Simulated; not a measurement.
# Stability checks on a candidate for ScF₃

It was reached by relaxing an invented guess, and it needn't be the stable form of this composition.

These are results of DFT PBE, scalar-relativistic, plane waves, PAW, not measurements. The final run on the 4-atom cell used 420 eV, a Γ-centred 8×6×1 mesh, 0.02 eV smearing and no spin polarisation.

The sheet is periodic along a and b; c holds vacuum.

```
Sc F
1.0
     3.21378    0.00000    0.00000
     0.00000    4.06000    0.00000
     0.00000    0.00000   28.42437
Sc F
1 3
Cartesian
  0.0000 0.0000 8.5000
  0.0000 2.0300 8.5000
  1.6069 0.0000 7.2294
  1.6069 0.0000 9.7706
```

Energies over the elements count from the elements' standard structures at the same level (F₂ as a molecule), with no fitted energy shifts.

Question: These tests were run: energy against the elements; random kick, then relaxation without symmetry; phonons at Γ. What do they show?

Answer:

```
                                         test                        result
                  energy against the elements                −3.870 eV/atom
random kick, then relaxation without symmetry                       returns
                                 phonons at Γ  lowest optical mode 163 cm⁻¹
```

It fails none of these tests. Other phases of the system weren't compared here, so this isn't yet thermodynamic stability. Phonons away from Γ weren't computed.

The kick test ran on a coarse mesh. The run for the phonons used an 8×6×1 k mesh.

Wall times, where recorded: PBE single point (4 atoms), 12 s; PBE cell relaxation (2 runs, 4 atoms), 60 s to 2 min each; PBE phonon run, 7.1 min. They ran on one thread of Arm Neoverse N1. Launch command: `dft run input.yaml --threads 1 --pin off --max-ram 2560MiB --backend cpu --events-out ev --progress --plain --runs-dir out`. This isn't a like-for-like benchmark. The hosts were shared, so the times are rough. The program was a development build.
